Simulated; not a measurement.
## Relaxing Y3W

Method: DFT r2SCAN, scalar-relativistic, plane waves, PAW.

Y3W was placed on the anti-ReO3 structure type (Pm-3m, No. 221), with W in place of Re, Y in place of O, at a guessed volume.

Input of the last, converged step (default PAW datasets):

```yaml
crystal:
  lattice:
    - [5.4791191737, 0.0, 0.0]
    - [0.0, 5.4791191737, 0.0]
    - [0.0, 0.0, 5.4791191737]
  atoms:
    - { symbol: "Y", position: [0.5, 0.0, 0.0] }
    - { symbol: "Y", position: [0.0, 0.5, 0.0] }
    - { symbol: "Y", position: [0.0, 0.0, 0.5] }
    - { symbol: W, position: [0.0, 0.0, 0.0] }
basis:
  ecutwfc: 500
kpoints:
  mp_grid: { grid: [8, 8, 8] }
hamiltonian:
  xc: r2scan
scf:
  occupations: { method: gaussian, width: 0.1 }
output:
  forces: true
  stress: true
  eigenvalues: true
relax:
  adjacent_minimum: "off"
  f_tol: 0.01
  max_steps: 80
  cell: { stress_tol: 0.05 }
```

Launched as:

```bash
dft run input.yaml --threads 1 --pin off --max-ram 2560MiB --backend cpu --events-out ev --progress --plain --runs-dir out
```

The run took 100 s on 1 thread of Intel(R) Xeon(R) Platinum 8259CL CPU @ 2.50GHz (Skylake/Cascade Lake), with other jobs on the host, peak memory 0.95 GiB.

End of the output:

```
SCF converged after 4 iterations
Free energy (F): -21972.460786 eV
Harris-Foulkes:  -21972.460786 eV  (|F-HF|=4.37e-11)
Internal energy: -21972.434685 eV  (E = F + TS)
E sigma→0 (E₀):  -21972.447736 eV
Entropy (-TS):   -0.026101 eV (-6.525 meV/atom)
Fermi energy:    6.626538 eV
--- Per-component energies (eV) ---
  E_band       = -787.208250
  E_kinetic    = 1360.708686
  E_local      = -4606.871806  (includes V_loc(G=0)·N_el)
  E_nonlocal   = 157.697675
  E_hartree    = 1726.971443
  E_xc         = -747.494177
  E_vxc        = -920.394569  (∫ρ·V_xc dr)
  E_paw        = -17119.407041  (= ΣΔE_a)
  E_vpaw       = -283.372192  (= ΣTr[D̂ρ^β])
  E_aug_tail   = -0.000042  (compensation charges beyond the density's cutoff)
  E_vtau       = 51.081006  (kinetic-family band-sum trace: ∫τ·v_τ [+ j·A + Jᵃ·Aᵃ] dr)
  E_ewald      = -2742.989613
  E_core_change = -1.049809  (= ΣΔE_core)
  E_smearing   = -0.026101  (= −TS)
  E_closure    = 0.000000  (closes the sum)
  Σ components = -21972.460786   (vs F -21972.460786, Δ=0.00e0)
--- Forces (eV/Å), atoms counted from 1 ---
  atom   1  Y      0.00000000     0.00000000     0.00000000
  atom   2  Y      0.00000000     0.00000000     0.00000000
  atom   3  Y      0.00000000     0.00000000     0.00000000
  atom   4  W      0.00000000     0.00000000     0.00000000
  max |Σ_I F_I| component: 1.67e-29 eV/Å
--- Stress (GPa, compression-positive) ---
       -0.004440       0.000000       0.000000
        0.000000      -0.004440       0.000000
        0.000000       0.000000      -0.004440
  P = ⅓ Tr σ = -0.0044 GPa (-0.044 kbar)
--- Relaxed structure (3 steps of the walk, 3 accepted, 1 SCFs on fresh bases) ---
  F+E_penalty+E_count = -21972.46078593 eV   max|allowed force component| = 8.447e-30 eV/Å   (the final SCF, on the basis selected at the relaxed cell)
  cell:  # Å, volume = 166.9021 Å³
    - [5.505802, 0.000000, 0.000000]
    - [0.000000, 5.505802, 0.0]
    - [0.000000, 0.0, 5.505802]
  atoms:
    - { symbol: Y, position: [0.5, 0.000000, 0.000000] }
    - { symbol: Y, position: [0.000000, 0.5, 0.000000] }
    - { symbol: Y, position: [0.000000, 0.000000, 0.5] }
    - { symbol: W, position: [0.000000, 0.000000, 0.000000] }
```

Total energies depend on the potentials used, so only differences within one code and one set of settings carry meaning.

The result has space group Pm-3m (No. 221). Y has 2 W at 2.75 Å; W has 6 Y at 2.75 Å.

Spin–orbit coupling is left out.

Symmetry constrained the relaxation, so the result can be a saddle point.